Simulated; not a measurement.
input.yaml

```yaml
crystal:
  lattice:
    - [4.1056614523, 0.0, 0.0]
    - [-2.0528307262, 3.555607117, 0.0]
    - [0.0, 0.0, 5.3176662318]
  atoms:
    - { symbol: Se, position: [0.2543546525, 1.0, 0.3333333333] }
    - { symbol: Se, position: [1.0, 0.2543546525, 0.6666666667] }
    - { symbol: Se, position: [0.7456453475, 0.7456453475, 1.0] }
hamiltonian:
  xc: lda
  pseudopotentials:
    kind: paw
    paw:
      Se: "pseudopotentials/Se.paw"
basis:
  ecutwfc: 420
  fft_grid_basis: typed
kpoints:
  mp_grid: { grid: [9, 9, 6], shift: [0, 0, 0] }
magnetization:
  spin_polarized: false
scf:
  occupations: { method: fermi_dirac, width: 0.05 }
output:
  stress: true
```

and its output:

```
Warning: the record states the generating functional pbe (its physics header spells it `PBE`), which answers neither for hamiltonian.xc's functional nor for the lda family's — results may be inconsistent (PPs are generated against a specific XC)
Engine: dft, x86_64-unknown-linux-gnu
Pseudopotentials: kind: paw
Pseudopotential: Se, paw, valence charge 16, recommended cutoff 420 eV (normal) 
Functional definition: SPW92
  exchange = slater_x
  correlation = pw_c
Crystal: 3 atoms, lattice volume = 77.628 Å³
Basis set: ecut = 420 eV, 1529 PW (Γ)
Bands: 28, of which v1, the nominal top of the filled ones, is band 24 counted from 1 (23 counted from 0)
Symmetry: 6 space group operations
Space group: P3121 (ITA 152), of the structure as read, at distance tolerance 4.3e-5 Å
k-points: 62 of 486 (time reversal used)
Non-local potential: Se, projectors of the file, l = 0: 2, l = 1: 2, l = 2: 3, l = 3: 1
PAW form: soft (Blöchl's): semilocal exchange-correlation on the pseudo side does not see the compensation charge
PAW frozen core: Se, regenerated for the run's functional, and the local potential with it (the file was generated under x = pbe(κ = 0.804, μ = 0.2195149727645171), c = pbe(β = 0.06672455060314922))
PAW one-centre angular grid: Se, 590 points (default); XC on 64 Gauss nodes
Initial density: superposition of atomic densities (neutral atoms: chi_scale 0, normalization atom), corrected by the library's trained network
Initial wavefunctions: pseudopotential atomic-orbital guess
Functional: x = slater, c = lda
SCF iter   1: F=—  HF=-16149.588244 eV  |F-HF|=—  |Δ(HF+E_count)|=         —  Δρ=5.12e-3  dr2=9.42e-3  ethr=1.77e-3  ⟨swp⟩=5.9  Hψ=7059  notcnv=0
SCF iter   2: F=—  HF=-16149.585935 eV  |F-HF|=—  |Δ(HF+E_count)|=   2.31e-3  Δρ=2.81e-3  dr2=3.10e-3  ethr=1.96e-5  ⟨swp⟩=1.2  Hψ=2296  notcnv=0
SCF iter   3: F=—  HF=-16149.585316 eV  |F-HF|=—  |Δ(HF+E_count)|=   6.19e-4  Δρ=2.45e-4  dr2=4.96e-5  ethr=6.46e-6  ⟨swp⟩=2.0  Hψ=2294  notcnv=0
SCF iter   4: F=—  HF=-16149.585321 eV  |F-HF|=—  |Δ(HF+E_count)|=   4.48e-6  Δρ=1.10e-4  dr2=9.90e-6  ethr=1.03e-7  ⟨swp⟩=2.1  Hψ=3186  notcnv=0
SCF iter   5: F=—  HF=-16149.585323 eV  |F-HF|=—  |Δ(HF+E_count)|=   2.47e-6  Δρ=2.54e-5  dr2=7.33e-7  ethr=2.06e-8  ⟨swp⟩=2.2  Hψ=3073  notcnv=0
SCF iter   6: F=-16149.585323 eV  HF=-16149.585323 eV  |F-HF|=5.23e-9  |Δ(HF+E_count)|=   2.97e-8  Δρ=6.18e-6  dr2=3.65e-8  ethr=2.08e-10  ⟨swp⟩=4.4  Hψ=6739  notcnv=0
SCF 1 converged in 6 iterations: F = -16149.585323 eV  dr2 = 3.65e-8
SCF converged after 6 iterations
Free energy (F): -16149.585323 eV
Harris-Foulkes:  -16149.585323 eV  (|F-HF|=5.23e-9)
Internal energy: -16149.584932 eV  (E = F + TS)
E sigma→0 (E₀):  -16149.585127 eV
Entropy (-TS):   -0.000391 eV (-0.130 meV/atom)
Fermi energy:    7.364728 eV
--- Per-component energies (eV) ---
  E_band       = -1213.935814
  E_kinetic    = 349.151920
  E_local      = -7325.372376  (includes V_loc(G=0)·N_el)
  E_nonlocal   = -1762.900262
  E_hartree    = 3590.651732
  E_xc         = -307.342923
  E_vxc        = -290.925530  (∫ρ·V_xc dr)
  E_paw        = -5483.519430  (= ΣΔE_a)
  E_vpaw       = 634.800866  (= ΣTr[D̂ρ^β])
  E_aug_tail   = -0.001833  (compensation charges beyond the density's cutoff)
  E_ewald      = -5216.903846
  E_core_change = 6.652087  (= ΣΔE_core)
  E_smearing   = -0.000391  (= −TS)
  E_closure    = 0.000000  (closes the sum)
  Σ components = -16149.585323   (vs F -16149.585323, Δ=0.00e0)
--- Stress (GPa, compression-positive) ---
       -5.616208       0.000000       0.000000
        0.000000      -5.616208      -0.000000
        0.000000      -0.000000      -8.604260
  P = ⅓ Tr σ = -6.6122 GPa (-66.122 kbar)
```

The run behind this (3 atoms in its input) took 8.9 s (wall time) on one thread (processor not recorded). The program was a development build.
